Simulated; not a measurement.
input.yaml

```yaml
crystal:
  lattice:
    - [0.0, 3.3289000152, 3.3289000152]
    - [3.3289000152, 0.0, 3.3289000152]
    - [3.3289000152, 3.3289000152, 0.0]
  atoms:
    - { symbol: Sn, position: [0.5, 0.5, 0.5] }
    - { symbol: Sn, position: [0.75, 0.75, 0.75] }
hamiltonian:
  xc: pbe
  pseudopotentials:
    kind: paw
    paw:
      Sn: "pseudopotentials/Sn.paw"
basis:
  ecutwfc: 420
  fft_grid_basis: typed
kpoints:
  mp_grid: { grid: [8, 8, 8], shift: [0, 0, 0] }
magnetization:
  spin_polarized: false
scf:
  occupations: { method: methfessel_paxton, width: 0.01 }
  lower_state_search: "off"
output:
  stress: true
```

Output

```
Engine: dft, x86_64-unknown-linux-gnu
Pseudopotentials: kind: paw
Pseudopotential: Sn, paw, valence charge 14, recommended cutoff 420 eV (normal) 
Functional definition: PBE
  parameter kappa = 0.804
  parameter beta = 0.06672455060314922
  exchange = pbe_x(kappa = kappa, mu = beta*pi^2/3)
  correlation = pbe_c(beta = beta)
Crystal: 2 atoms, lattice volume = 73.779 Å³
Basis set: ecut = 420 eV, 1459 PW (Γ)
Bands: 18, of which v1, the nominal top of the filled ones, is band 14 counted from 1 (13 counted from 0)
Symmetry: 48 space group operations
Space group: Fd-3m (ITA 227), of the structure as read, at distance tolerance 4.2e-5 Å
k-points: 29 of 512
Non-local potential: Sn, projectors of the file, l = 0: 2, l = 1: 2, l = 2: 2, l = 3: 2
PAW form: soft (Blöchl's): semilocal exchange-correlation on the pseudo side does not see the compensation charge
PAW one-centre angular grid: Sn, 590 points (default); XC on 64 Gauss nodes
Initial density: superposition of atomic densities (neutral atoms: chi_scale 0, normalization atom), corrected by the library's trained network
Initial wavefunctions: pseudopotential atomic-orbital guess
Functional: x = pbe(κ = 0.804, μ = 0.2195149727645171), c = pbe(β = 0.06672455060314922)
SCF iter   1: F=—  HF=-12048.416695 eV  |F-HF|=—  |Δ(HF+E_count)|=         —  Δρ=8.55e-4  dr2=7.76e-4  ethr=1.77e-3  ⟨swp⟩=6.3  Hψ=2813  notcnv=0
SCF iter   2: F=—  HF=-12048.415952 eV  |F-HF|=—  |Δ(HF+E_count)|=   7.43e-4  S|Δr|=    0.00e0  Δρ=5.32e-4  dr2=3.19e-4  ethr=2.77e-6  ⟨swp⟩=2.1  Hψ=1279  notcnv=0  defer=1
SCF iter   3: F=—  HF=-12048.415928 eV  |F-HF|=—  |Δ(HF+E_count)|=   2.37e-5  S|Δr|=    0.00e0  Δρ=4.83e-4  dr2=1.06e-4  ethr=1.14e-6  ⟨swp⟩=2.0  Hψ=1042  notcnv=0  defer=1
SCF iter   4: F=—  HF=-12048.415899 eV  |F-HF|=—  |Δ(HF+E_count)|=   2.89e-5  S|Δr|=    0.00e0  Δρ=1.32e-4  dr2=8.84e-6  ethr=3.79e-7  ⟨swp⟩=2.0  Hψ=993  notcnv=0  defer=1
SCF iter   5: F=—  HF=-12048.415896 eV  |F-HF|=—  |Δ(HF+E_count)|=   3.33e-6  S|Δr|=    0.00e0  Δρ=1.85e-5  dr2=1.72e-7  ethr=3.16e-8  ⟨swp⟩=2.0  Hψ=926  notcnv=0  defer=1
SCF iter   6: F=-12048.415896 eV  HF=-12048.415896 eV  |F-HF|=7.25e-9  |Δ(HF+E_count)|=   3.74e-8  S|Δr|=    0.00e0  Δρ=4.12e-6  dr2=8.89e-9  ethr=3.57e-10  ⟨swp⟩=4.7  Hψ=1607  notcnv=0
SCF 1 converged in 6 iterations: F = -12048.415896 eV  dr2 = 8.89e-9
SCF converged after 6 iterations
Stability not checked: this state was not tested for a lower state beside it, because cold or Methfessel-Paxton smearing, or corrected tetrahedra, fill the levels in a way that the test cannot read (fill_not_monotonic; see scf.lower_state_search)
Free energy (F): -12048.415896 eV
Harris-Foulkes:  -12048.415896 eV  (|F-HF|=7.25e-9)
Internal energy: -12048.415883 eV  (E = F + TS)
E sigma→0 (E₀):  -12048.415893 eV
Entropy (-TS):   -0.000013 eV (-0.006 meV/atom)
Fermi energy:    6.749857 eV
--- Per-component energies (eV) ---
  E_band       = -270.396987
  E_kinetic    = 373.004963
  E_local      = -2395.804443  (includes V_loc(G=0)·N_el)
  E_nonlocal   = -64.149524
  E_hartree    = 1360.856996
  E_xc         = -763.430839
  E_vxc        = -190.096455  (∫ρ·V_xc dr)
  E_paw        = -8275.357270  (= ΣΔE_a)
  E_vpaw       = -715.071856  (= ΣTr[D̂ρ^β])
  E_aug_tail   = -0.000001  (compensation charges beyond the density's cutoff)
  E_ewald      = -2283.535766
  E_smearing   = -0.000013  (= −TS)
  E_closure    = 0.000000  (closes the sum)
  Σ components = -12048.415896   (vs F -12048.415896, Δ=0.00e0)
--- Stress (GPa, compression-positive) ---
       -0.079350      -0.000000      -0.000000
       -0.000000      -0.079350       0.000000
       -0.000000       0.000000      -0.079350
  P = ⅓ Tr σ = -0.0794 GPa (-0.794 kbar)
```

Launched by

```sh
dft run input.yaml --threads 1 --pin off --max-ram 3584MiB --backend cpu --events-out ev --progress --plain --runs-dir out
```

On 1 thread of Intel(R) Xeon(R) Platinum 8259CL CPU @ 2.50GHz (Skylake/Cascade Lake) (shared host) this took about 2.3 s of wall time and 2.3 s of CPU time.
